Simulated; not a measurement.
Structure: rocksalt LaSb, at its r2SCAN minimum. Space group Fm-3m (No. 225), cubic; conventional cell a = 6.563 Å, 35.33 Å³ an atom. La has 6 Sb at 3.28 Å; Sb has 6 La at 3.28 Å.

```
La Sb
1.0
     0.00000    3.28138    3.28138
     3.28138    0.00000    3.28138
     3.28138    3.28138    0.00000
La Sb
1 1
Direct
  0.00000 0.00000 0.00000
  0.50000 0.50000 0.50000
```

The questions ask for values computed with a plane-wave code on this geometry. The values are computed, non-magnetic, and not measurements.

Given (6×6×6 mesh): r2SCAN gives no gap: the lowest nominally empty band dips 0.15 eV below the top of the last filled one (its bottom at X, the top at Γ), so the cell is a metal or semimetal at this level.

Q: How does the gap change from r2SCAN to LDA (6×6×6)?

A: With LDA the bands overlap by 0.37 eV (counted from 1, band 13 peaks at Γ and band 14 bottoms out at X): no gap.

Q: What does PBE give for the gap (6×6×6 mesh)?

A: PBE gives no gap: the lowest nominally empty band dips 0.36 eV below the top of the last filled one (its bottom at X, the top at Γ), so the cell is a metal or semimetal at this level.

Q: What does PBE+SOC give for the gap (6×6×6 mesh)?

A: With PBE+SOC the bands overlap by 0.44 eV (counted from 1, band 26 peaks at Γ and band 27 bottoms out at X): no gap. Spin-orbit coupling itself accounts for -0.08 eV.

Q: Roughly how does the cost of the LDA run (6×6×6) compare with r2SCAN's (6×6×6)?

A: About 0.4 times as much (2.1 core-seconds against 5 core-seconds, on a shared machine).

Q: What do these levels agree on?

A: No level opens a gap, but no hybrid is among them, and semilocal functionals can close a real gap.

Only the levels marked +SOC include spin-orbit coupling.
